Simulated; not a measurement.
# Dielectric response of BaTiO3 (001), TiO2 faces films, part 5 of 6

How well do thin perovskite BaTiO3 (001), TiO2 faces films screen a perpendicular field?

Plane-wave DFT, PBEsol, built-in PAW.

So far. Step 26 (Atoms held, 28 atoms, units 5, field -0.05 V/Å): The dipole is -0.0825 e·Å, and the gap on the mesh 0.616 eV.

**27. Response with the atoms held, 28 atoms, units 5**

This step: plane-wave DFT, PBEsol, built-in PAW; response to a field along the normal, atoms held.

Local field over the applied field, running mean. From the potentials at -0.05 and 0.05 V/Å; running mean over 4.0 Å, taken twice. The local field over applied field by z:

| z (Å) | local field over applied field |
| --- | --- |
| 5 | 0.957 |
| 6 | 0.887 |
| 7 | 0.756 |
| 8 | 0.579 |
| 9 | 0.399 |
| 10 | 0.266 |
| 11 | 0.187 |
| 12 | 0.158 |
| 13 | 0.154 |
| 14 | 0.153 |
| 15 | 0.151 |
| 16 | 0.149 |
| 17 | 0.148 |
| 18 | 0.148 |
| 19 | 0.148 |
| 20 | 0.148 |
| 21 | 0.148 |
| 22 | 0.149 |
| 23 | 0.151 |
| 24 | 0.153 |
| 25 | 0.154 |
| 26 | 0.158 |
| 27 | 0.187 |
| 28 | 0.266 |
| 29 | 0.399 |
| 30 | 0.579 |
| 31 | 0.756 |
| 32 | 0.887 |
| 33 | 0.957 |

The induced dipole is that of a conductor 18.66 Å thick.

**28. Relaxing in the field, 28 atoms, units 5, field 0.03 V/Å**

This step: plane-wave DFT, PBEsol, built-in PAW.

The same pair of relaxations in the field for this thickness.

File input.yaml:

```yaml
crystal:
  lattice:
    - [4.0, 0.0, 0.0]
    - [0.0, 4.0, 0.0]
    - [0.0, 0.0, 38.0]
  atoms:
    - { symbol: Ti, position: [0.5, 0.5, 0.243376014] }
    - { symbol: O, position: [0.0, 0.5, 0.2406796234] }
    - { symbol: O, position: [0.5, 0.0, 0.2406796234] }
    - { symbol: Ba, position: [0.0, 0.0, 0.2893307822] }
    - { symbol: O, position: [0.5, 0.5, 0.2919274646] }
    - { symbol: Ti, position: [0.5, 0.5, 0.3448045028] }
    - { symbol: O, position: [0.0, 0.5, 0.3443190112] }
    - { symbol: O, position: [0.5, 0.0, 0.3443190112] }
    - { symbol: Ba, position: [0.0, 0.0, 0.3955935573] }
    - { symbol: O, position: [0.5, 0.5, 0.3960392413] }
    - { symbol: Ti, position: [0.5, 0.5, 0.4481459013] }
    - { symbol: O, position: [0.0, 0.5, 0.4480664759] }
    - { symbol: O, position: [0.5, 0.0, 0.4480664759] }
    - { symbol: Ba, position: [0.0, 0.0, 0.5000000006] }
    - { symbol: O, position: [0.5, 0.5, 0.5000000002] }
    - { symbol: Ti, position: [0.5, 0.5, 0.5518540981] }
    - { symbol: O, position: [0.0, 0.5, 0.5519335243] }
    - { symbol: O, position: [0.5, 0.0, 0.5519335243] }
    - { symbol: Ba, position: [0.0, 0.0, 0.6044064433] }
    - { symbol: O, position: [0.5, 0.5, 0.6039607585] }
    - { symbol: Ti, position: [0.5, 0.5, 0.6551954958] }
    - { symbol: O, position: [0.0, 0.5, 0.6556809882] }
    - { symbol: O, position: [0.5, 0.0, 0.6556809882] }
    - { symbol: Ba, position: [0.0, 0.0, 0.7106692199] }
    - { symbol: O, position: [0.5, 0.5, 0.7080725341] }
    - { symbol: Ti, position: [0.5, 0.5, 0.7566239852] }
    - { symbol: O, position: [0.0, 0.5, 0.7593203774] }
    - { symbol: O, position: [0.5, 0.0, 0.7593203774] }
kpoints:
  mp_grid: { grid: [8, 8, 1] }
hamiltonian:
  xc: pbesol
scf:
  occupations: { method: fixed }
  convergence: { dr2_threshold: 1.0e-10 }
efield:
  axis: 3
  dipole_correction: true
  ramp_position: 0.97
  ramp_width: 0.06
  amplitude: 0.03
relax:
  f_tol: 0.0006
  max_steps: 70
output:
  write_potential: true
  write_density: true
  volumetric_format: npy
```

Run with:

```console
dft run input.yaml --threads 16 --pin off --max-ram 32768MiB --backend cpu --events-out ev --progress --plain --runs-dir out
```

Numbers of over 12 decimals in the logs are rounded to 6 here.

The log of the run:

```text
[...]
Crystal: 28 atoms, lattice volume = 608.000 Å³
Basis set: ecut = 420 eV, 11895 PW (Γ), exchange–correlation on 54×54×512 points (8 copies of the dense FFT grid, shifted against one another)
Bands: 140, of which v1, the nominal top of the filled ones, is band 112 counted from 1 (111 counted from 0)
Symmetry: 8 space group operations
k-points: 15 of 64
[...]
- { symbol: Ba, position: [0, 0.0, 0.604414] }
[...]
- { symbol: Ti, position: [0.5, 0.5, 0.655220] }
[...]
- { symbol: O, position: [0.5, 0.0, 0.655676] }
    - { symbol: Ba, position: [0, 0.0, 0.710677] }
    - { symbol: O, position: [0.5, 0.5, 0.708063] }
    - { symbol: Ti, position: [0.5, 0.5, 0.756634] }
    - { symbol: O, position: [0, 0.5, 0.759294] }
    - { symbol: O, position: [0.5, 0.0, 0.759294] }
[key lines of the parts left out:]
SCF converged after 6 iterations
Free energy (F): -53734.614114 eV
Fermi energy:    3.945384 eV
Dipole field:    D = 0.017387 V/Å  (p = 0.058420 e·Å, saw-weighted, corrected)
```

Wall time 89 s (16 threads of Arm Neoverse V2, shared host); peak memory 5.7 GiB.

The relaxation took 8 steps and lowered the energy by 1.3e-4 eV; the largest force on the free atoms ends at 2.7e-4 eV/Å.

The dipole is 0.0584 e·Å, and the gap on the mesh 0.693 eV.

**29. Relaxing in the field, 28 atoms, units 5, field -0.03 V/Å**

The opposite sign, again from the field-free geometry; the difference of the two cancels what relaxes without a field.

input.yaml: that of step 28 with these lines changed.

```diff
@@ -46,3 +46,3 @@
   ramp_width: 0.06
-  amplitude: 0.03
+  amplitude: -0.03
 relax:
```

The log of the run:

```text
[...]
Crystal: 28 atoms, lattice volume = 608.000 Å³
Basis set: ecut = 420 eV, 11895 PW (Γ), exchange–correlation on 54×54×512 points (8 copies of the dense FFT grid, shifted against one another)
Bands: 140, of which v1, the nominal top of the filled ones, is band 112 counted from 1 (111 counted from 0)
Symmetry: 8 space group operations
k-points: 15 of 64
[...]
- { symbol: Ba, position: [0, 0.0, 0.604395] }
[...]
- { symbol: Ti, position: [0.5, 0.5, 0.655171] }
[...]
- { symbol: O, position: [0.5, 0.0, 0.655686] }
    - { symbol: Ba, position: [0, 0.0, 0.710664] }
    - { symbol: O, position: [0.5, 0.5, 0.708083] }
    - { symbol: Ti, position: [0.5, 0.5, 0.756615] }
    - { symbol: O, position: [0, 0.5, 0.759342] }
    - { symbol: O, position: [0.5, 0.0, 0.759342] }
[key lines of the parts left out:]
SCF converged after 6 iterations
Free energy (F): -53734.614114 eV
Fermi energy:    3.945384 eV
Dipole field:    D = -0.017387 V/Å  (p = -0.058420 e·Å, saw-weighted, corrected)
```

Wall time 90 s (16 threads); peak memory 5.7 GiB; 24 min of CPU time.

The relaxation took 8 steps and lowered the energy by 1.3e-4 eV; the largest force on the free atoms ends at 2.7e-4 eV/Å.

The dipole is -0.0584 e·Å, and the gap on the mesh 0.693 eV.

**30. Response with the atoms relaxed, 28 atoms, units 5**

This step: plane-wave DFT, PBEsol, built-in PAW; response to a field along the normal, atoms relaxed.

Local field over the applied field, running mean. From the potentials at -0.03 and 0.03 V/Å; running mean over 4.0 Å, taken twice. Table of local field over applied field by z:

z (Å), local field over applied field and a bar from the least value:
```
        5      0.943 ##############################
        6      0.867 ############################
        7      0.709 #######################
        8      0.501 ################
        9      0.318 ##########
       10      0.138 #####
       11      0.049 ##
       12      0.013 #
       13     -0.008 
       14     -0.001 
       15     -0.006 
       16     -0.008 
       17     -0.012 
       18     -0.009 
       19     -0.010 
       20     -0.009 
       21     -0.012 
       22     -0.008 
       23     -0.006 
       24     -0.001 
       25     -0.008 
       26      0.013 #
       27      0.049 ##
       28      0.138 #####
       29      0.318 ##########
       30      0.501 ################
       31      0.709 #######################
       32      0.867 ############################
       33      0.943 ##############################
```

The induced dipole is that of a conductor 22.02 Å thick.

**31. Relaxing the film, 33 atoms, units 6**

This step: plane-wave DFT, PBEsol, built-in PAW.

System of this step: BaTiO3 (001), TiO2 faces, 6 units. The cell holds 33 atoms: 7 Ti, 20 O and 6 Ba. Cell: a = 4.000 Å, b = 4.000 Å, c = 42.000 Å, α = 90.0°, β = 90.0°, γ = 90.0°. It derives from BaTiO3 (perovskite BaTiO3). Vacuum lies along c.

The next thickness, treated alike, so that differences show the interior and the faces cancel.

File input.yaml:

```yaml
crystal:
  lattice:
    - [4.0, 0.0, 0.0]
    - [0.0, 4.0, 0.0]
    - [0.0, 0.0, 42.0]
  atoms:
    - { symbol: Ti, position: [0.5, 0.5, 0.2142857143] }
    - { symbol: O, position: [0.0, 0.5, 0.2142857143] }
    - { symbol: O, position: [0.5, 0.0, 0.2142857143] }
    - { symbol: Ba, position: [0.0, 0.0, 0.2619047619] }
    - { symbol: O, position: [0.5, 0.5, 0.2619047619] }
    - { symbol: Ti, position: [0.5, 0.5, 0.3095238095] }
    - { symbol: O, position: [0.0, 0.5, 0.3095238095] }
    - { symbol: O, position: [0.5, 0.0, 0.3095238095] }
    - { symbol: Ba, position: [0.0, 0.0, 0.3571428571] }
    - { symbol: O, position: [0.5, 0.5, 0.3571428571] }
    - { symbol: Ti, position: [0.5, 0.5, 0.4047619048] }
    - { symbol: O, position: [0.0, 0.5, 0.4047619048] }
    - { symbol: O, position: [0.5, 0.0, 0.4047619048] }
    - { symbol: Ba, position: [0.0, 0.0, 0.4523809524] }
    - { symbol: O, position: [0.5, 0.5, 0.4523809524] }
    - { symbol: Ti, position: [0.5, 0.5, 0.5] }
    - { symbol: O, position: [0.0, 0.5, 0.5] }
    - { symbol: O, position: [0.5, 0.0, 0.5] }
    - { symbol: Ba, position: [0.0, 0.0, 0.5476190476] }
    - { symbol: O, position: [0.5, 0.5, 0.5476190476] }
    - { symbol: Ti, position: [0.5, 0.5, 0.5952380952] }
    - { symbol: O, position: [0.0, 0.5, 0.5952380952] }
    - { symbol: O, position: [0.5, 0.0, 0.5952380952] }
    - { symbol: Ba, position: [0.0, 0.0, 0.6428571429] }
    - { symbol: O, position: [0.5, 0.5, 0.6428571429] }
    - { symbol: Ti, position: [0.5, 0.5, 0.6904761905] }
    - { symbol: O, position: [0.0, 0.5, 0.6904761905] }
    - { symbol: O, position: [0.5, 0.0, 0.6904761905] }
    - { symbol: Ba, position: [0.0, 0.0, 0.7380952381] }
    - { symbol: O, position: [0.5, 0.5, 0.7380952381] }
    - { symbol: Ti, position: [0.5, 0.5, 0.7857142857] }
    - { symbol: O, position: [0.0, 0.5, 0.7857142857] }
    - { symbol: O, position: [0.5, 0.0, 0.7857142857] }
kpoints:
  mp_grid: { grid: [8, 8, 1] }
hamiltonian:
  xc: pbesol
scf:
  occupations: { method: fixed }
  convergence: { dr2_threshold: 1.0e-09 }
efield:
  axis: 3
  dipole_correction: true
  ramp_position: 0.97
  ramp_width: 0.06
relax:
  f_tol: 0.003
  max_steps: 100
output:
  write_potential: true
  write_density: true
  volumetric_format: npy
```

The log of the run:

```text
[...]
Crystal: 33 atoms, lattice volume = 672.000 Å³
Basis set: ecut = 420 eV, 13165 PW (Γ), exchange–correlation on 54×54×576 points (8 copies of the dense FFT grid, shifted against one another)
Bands: 165, of which v1, the nominal top of the filled ones, is band 132 counted from 1 (131 counted from 0)
Symmetry: 8 space group operations
k-points: 15 of 64
[...]
- { symbol: Ba, position: [0, 0.0, 0.641506] }
[...]
- { symbol: Ti, position: [0.5, 0.5, 0.687447] }
[...]
- { symbol: O, position: [0.5, 0.0, 0.687889] }
    - { symbol: Ba, position: [0, 0.0, 0.737648] }
    - { symbol: O, position: [0.5, 0.5, 0.735295] }
    - { symbol: Ti, position: [0.5, 0.5, 0.779223] }
    - { symbol: O, position: [0, 0.5, 0.781660] }
    - { symbol: O, position: [0.5, 0.0, 0.781660] }
[key lines of the parts left out:]
SCF converged after 10 iterations
Free energy (F): -63762.068504 eV
Fermi energy:    4.644192 eV
Dipole field:    D = -0.000000 V/Å  (p = -0.000001 e·Å, saw-weighted, corrected)
Work function:   Φ+ = 5.5847 eV   Φ− = 5.5847 eV
```

It took 2.1 min on 16 threads; peak memory 7.3 GiB; 32 min of CPU time.

Running mean over 4.0 Å of the planar mean; the ramp of the sawtooth is left out. The electron's electrostatic potential energy less the highest filled level by z:

| z (Å) | electron's electrostatic potential energy less the highest filled level (eV) |
| --- | --- |
| 4 | 5.58 |
| 5 | 5.58 |
| 6 | 5.52 |
| 7 | 4.08 |
| 8 | 0.888 |
| 9 | -1.90 |
| 10 | -4.74 |
| 11 | -5.64 |
| 12 | -5.55 |
| 13 | -5.49 |
| 14 | -5.57 |
| 15 | -5.87 |
| 16 | -5.73 |
| 17 | -5.82 |
| 18 | -5.74 |
| 19 | -5.90 |
| 20 | -5.76 |
| 21 | -5.87 |
| 22 | -5.76 |
| 23 | -5.90 |
| 24 | -5.74 |
| 25 | -5.82 |
| 26 | -5.73 |
| 27 | -5.87 |
| 28 | -5.57 |
| 29 | -5.49 |
| 30 | -5.55 |
| 31 | -5.64 |
| 32 | -4.74 |
| 33 | -1.90 |
| 34 | 0.888 |
| 35 | 4.08 |
| 36 | 5.52 |
| 37 | 5.58 |
| 38 | 5.58 |

The relaxation took 7 steps and lowered the energy by 0.52 eV; the largest force on the free atoms ends at 0.0017 eV/Å.

The gap is 0.67 eV, with the valence edge 5.58 eV and the conduction edge 4.91 eV under the upper vacuum level.

**32. The series together**

Times are for 16 threads of Arm Neoverse V2, shared host. The runs compared:

```
no.  units  gap by band count (eV)  ionisation energy, upper face (eV)  electron affinity, upper face (eV)     time  memory (GiB)
  1      2                  0.9393                               5.540                               4.601     25 s           2.2
  2      3                  0.8329                               5.576                               4.743     41 s           3.2
  3      4                  0.7388                               5.583                               4.845     68 s           4.3
  4      5                  0.6942                               5.585                               4.891     99 s           5.7
  5      6                  0.6699                               5.585                               4.915  2.1 min           7.3
```

The valence density, planar mean (2) oscillates, so the rows of the table below give means over windows of 1.95 Å about each position, cut where the curve ends. Its maxima inside the range that stand out by 2 % of the span (Å: e/Å³): 9.1: 1.53, 11.0: 0.744, 13.0: 1.54, 15.0: 0.744, 16.9: 1.53. Its minima: 10.0: 0.292, 12.0: 0.209, 14.0: 0.209, 16.0: 0.292.

The runs together. The valence density, planar mean by z; means over each step:

```
z (Å)  2 (e/Å³)  3 (e/Å³)  4 (e/Å³)  5 (e/Å³)  6 (e/Å³)
 4.87    1.4e-5    1.3e-5    1.2e-5    1.1e-5    1.1e-5
 6.82   0.00502   0.00468   0.00429   0.00405   0.00375
 8.77     0.724     0.716     0.710     0.704     0.696
10.72     0.507     0.512     0.514     0.517     0.521
12.67     0.772     0.766     0.765     0.760     0.760
14.62     0.480     0.493     0.497     0.500     0.501
16.57     0.797     0.780     0.774     0.770     0.768
18.52    0.0484     0.475     0.492     0.497     0.499
20.47    9.4e-5     0.800     0.779     0.772     0.764
22.42         0    0.0644     0.476     0.495     0.504
24.38         0    1.2e-4     0.797     0.770     0.758
```

**33. Single point on the relaxed film, 33 atoms, units 6**

The next thickness, treated alike, so that differences show the interior and the faces cancel.

File input.yaml:

```yaml
crystal:
  lattice:
    - [4.0, 0.0, 0.0]
    - [0.0, 4.0, 0.0]
    - [0.0, 0.0, 42.0]
  atoms:
    - { symbol: Ti, position: [0.5, 0.5, 0.2207773183] }
    - { symbol: O, position: [0.0, 0.5, 0.2183401634] }
    - { symbol: O, position: [0.5, 0.0, 0.2183401634] }
    - { symbol: Ba, position: [0.0, 0.0, 0.2623517342] }
    - { symbol: O, position: [0.5, 0.5, 0.2647047183] }
    - { symbol: Ti, position: [0.5, 0.5, 0.3125529008] }
    - { symbol: O, position: [0.0, 0.5, 0.3121110074] }
    - { symbol: O, position: [0.5, 0.0, 0.3121110074] }
    - { symbol: Ba, position: [0.0, 0.0, 0.3584936735] }
    - { symbol: O, position: [0.5, 0.5, 0.3589079199] }
    - { symbol: Ti, position: [0.5, 0.5, 0.4060779702] }
    - { symbol: O, position: [0.0, 0.5, 0.4059914708] }
    - { symbol: O, position: [0.5, 0.0, 0.4059914708] }
    - { symbol: Ba, position: [0.0, 0.0, 0.4529096135] }
    - { symbol: O, position: [0.5, 0.5, 0.4529740798] }
    - { symbol: Ti, position: [0.5, 0.5, 0.4999999994] }
    - { symbol: O, position: [0.0, 0.5, 0.4999999996] }
    - { symbol: O, position: [0.5, 0.0, 0.4999999996] }
    - { symbol: Ba, position: [0.0, 0.0, 0.5470903857] }
    - { symbol: O, position: [0.5, 0.5, 0.5470259198] }
    - { symbol: Ti, position: [0.5, 0.5, 0.5939220289] }
    - { symbol: O, position: [0.0, 0.5, 0.5940085286] }
    - { symbol: O, position: [0.5, 0.0, 0.5940085286] }
    - { symbol: Ba, position: [0.0, 0.0, 0.6415063262] }
    - { symbol: O, position: [0.5, 0.5, 0.64109208] }
    - { symbol: Ti, position: [0.5, 0.5, 0.6874470987] }
    - { symbol: O, position: [0.0, 0.5, 0.6878889925] }
    - { symbol: O, position: [0.5, 0.0, 0.6878889925] }
    - { symbol: Ba, position: [0.0, 0.0, 0.7376482661] }
    - { symbol: O, position: [0.5, 0.5, 0.7352952829] }
    - { symbol: Ti, position: [0.5, 0.5, 0.7792226823] }
    - { symbol: O, position: [0.0, 0.5, 0.7816598385] }
    - { symbol: O, position: [0.5, 0.0, 0.7816598385] }
kpoints:
  mp_grid: { grid: [8, 8, 1] }
hamiltonian:
  xc: pbesol
scf:
  occupations: { method: fixed }
  convergence: { dr2_threshold: 1.0e-09 }
efield:
  axis: 3
  dipole_correction: true
  ramp_position: 0.97
  ramp_width: 0.06
output:
  eigenvalues: true
  dos: { projected: true, e_range: [-7, 7] }
  write_potential: true
  write_density: true
  volumetric_format: npy
checkpoint:
  write: end6.run
  compress: false
  write_wavefunctions: false
```

The log of the run:

```text
[...]
Crystal: 33 atoms, lattice volume = 672.000 Å³
Basis set: ecut = 420 eV, 13165 PW (Γ)
Bands: 165, of which v1, the nominal top of the filled ones, is band 132 counted from 1 (131 counted from 0)
Symmetry: 8 space group operations
k-points: 15 of 64
[...]
k-point 0: bands = [... 128 lower, 4.0276, 4.0276, 4.0277, 4.0277, 5.3139, 5.3693, 5.4035, 5.4035, ... 29 higher]
  k-point 1: bands = [... 128 lower, 3.8015, 3.8015, 3.8049, 3.8053, 5.4179, 5.6231, 5.6780, 5.7051, ... 29 higher]
  k-point 2: bands = [... 128 lower, 3.3870, 3.3879, 3.5871, 3.5873, 5.4601, 5.7395, 6.1169, 6.2889, ... 29 higher]
  k-point 14: bands = [... 128 lower, 3.7060, 3.7062, 4.6443, 4.6443, 7.1484, 7.1484, 7.2764, 7.2764, ... 29 higher]
[key lines of the parts left out:]
SCF converged after 14 iterations
Free energy (F): -63762.069496 eV
Fermi energy:    4.644274 eV
Dipole field:    D = -0.000000 V/Å  (p = -0.000000 e·Å, saw-weighted, corrected)
Work function:   Φ+ = 5.5846 eV   Φ− = 5.5846 eV
```

Wall time 28 s (16 threads); peak memory 6.8 GiB; 7.3 min of CPU time.

Running mean over 4.0 Å of the planar mean; the ramp of the sawtooth is left out. The electron's electrostatic potential energy less the highest filled level by z:

| z (Å) | electron's electrostatic potential energy less the highest filled level (eV) |
| --- | --- |
| 4 | 5.58 |
| 6 | 5.52 |
| 8 | 0.888 |
| 10 | -4.74 |
| 12 | -5.55 |
| 14 | -5.57 |
| 16 | -5.73 |
| 18 | -5.74 |
| 20 | -5.76 |
| 22 | -5.76 |
| 24 | -5.74 |
| 26 | -5.73 |
| 28 | -5.57 |
| 30 | -5.55 |
| 32 | -4.74 |
| 34 | 0.888 |
| 36 | 5.52 |
| 38 | 5.58 |

The gap is 0.67 eV, with the valence edge 5.58 eV and the conduction edge 4.91 eV under the upper vacuum level.

**34. Atoms held, 33 atoms, units 6, field 0.05 V/Å**

input.yaml: that of step 33 with these lines changed.

```diff
@@ -45,3 +45,3 @@
   occupations: { method: fixed }
-  convergence: { dr2_threshold: 1.0e-09 }
+  convergence: { dr2_threshold: 1.0e-10 }
 efield:
@@ -51,5 +51,4 @@
   ramp_width: 0.06
+  amplitude: 0.05
 output:
-  eigenvalues: true
-  dos: { projected: true, e_range: [-7, 7] }
   write_potential: true
@@ -57,5 +56 @@
   volumetric_format: npy
-checkpoint:
-  write: end6.run
-  compress: false
-  write_wavefunctions: false
```

The log of the run:

```text
[...]
Crystal: 33 atoms, lattice volume = 672.000 Å³
Basis set: ecut = 420 eV, 13165 PW (Γ)
Bands: 165, of which v1, the nominal top of the filled ones, is band 132 counted from 1 (131 counted from 0)
Symmetry: 8 space group operations
k-points: 15 of 64
[...]
k-point 0: bands = [... 128 lower, 3.9398, 3.9398, 4.1154, 4.1154, 5.3065, 5.3652, 5.3987, 5.3987, ... 29 higher]
  k-point 1: bands = [... 128 lower, 3.7139, 3.7177, 3.8889, 3.8925, 5.4130, 5.6166, 5.6717, 5.6992, ... 29 higher]
  k-point 2: bands = [... 128 lower, 3.3650, 3.4742, 3.5010, 3.6734, 5.4550, 5.7404, 6.1166, 6.2829, ... 29 higher]
  k-point 14: bands = [... 128 lower, 3.6480, 3.7641, 4.5557, 4.7327, 7.1411, 7.1411, 7.2760, 7.2760, ... 29 higher]
[key lines of the parts left out:]
SCF converged after 18 iterations
Free energy (F): -63762.071931 eV
Fermi energy:    4.732666 eV
Dipole field:    D = 0.026225 V/Å  (p = 0.097393 e·Å, saw-weighted, corrected)
```

It took 32 s on 16 threads; peak memory 6.8 GiB.

The dipole is 0.0974 e·Å, and the gap on the mesh 0.574 eV.

[end of part 5 of 6]

[Logs are printed without paths, hosts, clocks, repeated set-up lines and the standing remarks that a program may print on its own settings, such as how far it seeks lower states.]

[Hosts, paths, dates, database ids (printed as entryN), source tags and the programs' standing remarks are cut or masked in the printed files.]

[Maps of the electrostatic potential energy from the program leave out the sawtooth potential of an applied field or a dipole correction, so their vacuum need not be flat; planar profiles and work functions include it.]
